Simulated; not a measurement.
# EuCl2, relaxation

Input:

```yaml
crystal:
  lattice:
    - [3.48393271, 3.48393271, 0.0]
    - [-3.48393271, 3.48393271, 0.0]
    - [0.0, 0.0, 6.96786542]
  atoms:
    - { symbol: Eu, position: [0.0, 0.0, 0.0], spin: 7.0 }
    - { symbol: Eu, position: [0.5, 0.5, 0.5], spin: 7.0 }
    - { symbol: Cl, position: [0.5, 0.0, 0.25] }
    - { symbol: Cl, position: [0.0, 0.5, 0.75] }
    - { symbol: Cl, position: [0.5, 0.0, 0.75] }
    - { symbol: Cl, position: [0.0, 0.5, 0.25] }
kpoints:
  mp_grid: { grid: [5, 5, 4], shift: [0, 0, 0] }
magnetization:
  spin_polarized: true
scf:
  occupations: { method: gaussian, width: 0.0978 }
  lower_state_search: "off"
hamiltonian:
  pseudopotentials: { kind: paw }
  xc: r2scan
  hubbard:
    projectors: all-electron-ortho-atomic
    sites: [{ species: Eu, l: f, u_eff: 3.79 }]
basis:
  ecutwfc: 500
  fft_grid_basis: typed
relax:
  max_steps: 60
  cell: { p_target: 0.0 }
  f_tol: 0.03
output:
  forces: true
  stress: true
  eigenvalues: true
  bader: true
  populations: true
  elf: true
  write_potential: true
  volumetric_format: npy
  dos:
    e_range: [-12, 8]
    de: 0.05
    projected: { site_lists: { Cl: [Cl], Eu: [Eu] } }
checkpoint:
  read: saved_state
```

The command:

```bash
dft run input.yaml --threads 2 --pin off --max-ram 4096MiB --backend cpu --events-out ev --progress --plain --runs-dir out
```

Origin of the cell: a known structure type with other elements, at an estimated volume, so it need not be a known compound.

The saved state is a converged single point of the same cell, with its larger moments on Eu1 up, Eu2 up.

Steps («new basis» is an SCF on plane waves selected anew at the same cell):

```tsv
step	ΔF (meV/atom)	max force component (eV/Å)	P (GPa)	volume (Å³)	SCF iterations	step was
1	0.0	0.000	-0.08	169.15	9	accepted
2	0.0	0.000	0.01	168.75	10	accepted
3	0.0	0.000	0.01	168.75	6	new basis
```

Before:

Space group Fm-3m (No. 225); the run's cell has a = 4.927 Å, b = 4.927 Å, c = 6.968 Å, α = 90.00°, β = 90.00°, γ = 90.00°. Shortest distances: Cl–Eu 3.02 Å, Cl–Cl 3.48 Å.

After:

Space group Fm-3m (No. 225); the run's cell has a = 4.923 Å, b = 4.923 Å, c = 6.962 Å, α = 90.00°, β = 90.00°, γ = 90.00°. Shortest distances: Cl–Eu 3.01 Å, Cl–Cl 3.48 Å.

```xyz
6
Lattice="3.4812 3.4812 0.0000 -3.4812 3.4812 0.0000 0.0000 0.0000 6.9624" Properties=species:S:1:pos:R:3 pbc="T T T"
Eu    0.0000    0.0000    0.0000
Eu    0.0000    3.4812    3.4812
Cl    1.7406    1.7406    1.7406
Cl   -1.7406    1.7406    5.2218
Cl    1.7406    1.7406    5.2218
Cl   -1.7406    1.7406    1.7406
```

- Free energy lowered by: 0.0 meV/atom
- Volume change: -0.24 %
- Final pressure: 0.01 GPa
- Relaxation steps listed: 3
- Site moments at the end (small spheres, which read low): Eu1 +6.9, Eu2 +6.9 μB
- Total moment: 14.00 μB

Caveats: no spin-orbit coupling, though heavy elements are present; the magnetic state was chosen at the start cell and may not be the lowest after relaxing; the relaxation held the start's symmetry, so the end may be a saddle point.

Time: 48 s on 2 threads of Intel(R) Xeon(R) 6975P-C (Granite Rapids), with other jobs on the host, peak memory 1.1 GiB, from a saved density.
